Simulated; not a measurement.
Start of a relaxation of Li₂HRh₂:

```cif
data_structure
_symmetry_space_group_name_H-M 'Ibam'
_symmetry_Int_Tables_number 72
_cell_length_a 5.7401
_cell_length_b 6.4876
_cell_length_c 6.8343
_cell_angle_alpha 90.000
_cell_angle_beta 90.000
_cell_angle_gamma 90.000
_cell_volume 254.50
loop_
_atom_site_label
_atom_site_type_symbol
_atom_site_symmetry_multiplicity
_atom_site_Wyckoff_symbol
_atom_site_fract_x
_atom_site_fract_y
_atom_site_fract_z
_atom_site_occupancy
Li1 Li 8 j 0.60783 0.26364 0.00000 1
H1 H 4 d 0.00000 0.50000 0.00000 1
Rh1 Rh 8 f 0.18408 0.50000 0.25000 1
```

All numbers below come from an electronic-structure code, DFT PBE, scalar-relativistic, plane waves, PAW. Cutoff 420 eV, Gaussian smearing, Γ-centred meshes. Cell and atoms relax first on a coarse mesh, the cell is then made exact in the group found at 0.06 to 0.08 Å, and last on a converged mesh; the steps can't lower the symmetry of their start. A test start found moments, so the last steps have collinear spin.

A guess keeps its type if space group and coordination stay and the shape of the cell changes little (axis ratios within about 15 %, angles within 6°); the volume may change.

Task: Does this structure survive the relaxation?

Result: It doesn't keep its type. The symmetry goes from Ibam (No. 72) to Cmmm (No. 65), and the primitive cell from 10 to 5 atoms. The volume per atom shrinks by 9.7 %, from 12.7 to 11.5 Å³. The shortest distance goes from 1.82 Å (Li–H) to 1.92 Å (H–Rh). Counting neighbours within 15 % of an atom's shortest distance, the start has H 6, Li 1, Rh 3 and the end H 6, Li 1, Rh 2. In detail, at the end Li has 1 H at 2.03 Å, 4 Li at 2.66 Å and 8 Rh at 2.74–2.79 Å; around H lie 4 Rh at 1.92 Å and 2 Li at 2.03 Å; Rh is surrounded by 2 H at 1.92 Å, 4 Rh at 2.56–2.76 Å and 8 Li at 2.74–2.79 Å.

```
Li H Rh
1.0
     2.65874   -4.05430    0.00000
     2.65874    4.05430    0.00000
     0.00000    0.00000    2.66406
Li H Rh
2 1 2
Direct
  0.25017 0.74983 0.00000
  0.74983 0.25017 0.00000
  0.50000 0.50000 0.00000
  0.75973 0.75973 0.50000
  0.24027 0.24027 0.50000
```

The zero of energy is the elements' standard structures at the same level (H₂ as a molecule); no fitted shifts are applied.

Task: At what energy does it end?

Result: −0.11 eV/atom.

The last run used collinear spin, an 8×8×12 mesh (in the run's order of axes) for its 5-atom cell and Gaussian smearing of 0.10 eV. With hydrogen, zero-point motion can shift formation energies by some tens of meV/atom. The magnetic state reached may not be the lowest. A structure relaxed within its symmetry needn't be a true minimum. Another cell of the same search, in P-3m1, lies 47 meV/atom lower, so this cell isn't the stable form at this level.

Wall times, where recorded: PBE single point (5 atoms), 12 s; PBE cell relaxation (3 runs, 5 to 10 atoms), 32 s to 2.5 min each. They ran on one thread of AMD EPYC 7R43 (Zen 3). Launch command: `dft run input.yaml --threads 1 --pin off --max-ram 2560MiB --backend cpu --events-out ev --progress --plain --runs-dir out`. Each time covers all that its run computed. The hosts were shared, and the program was a development build.
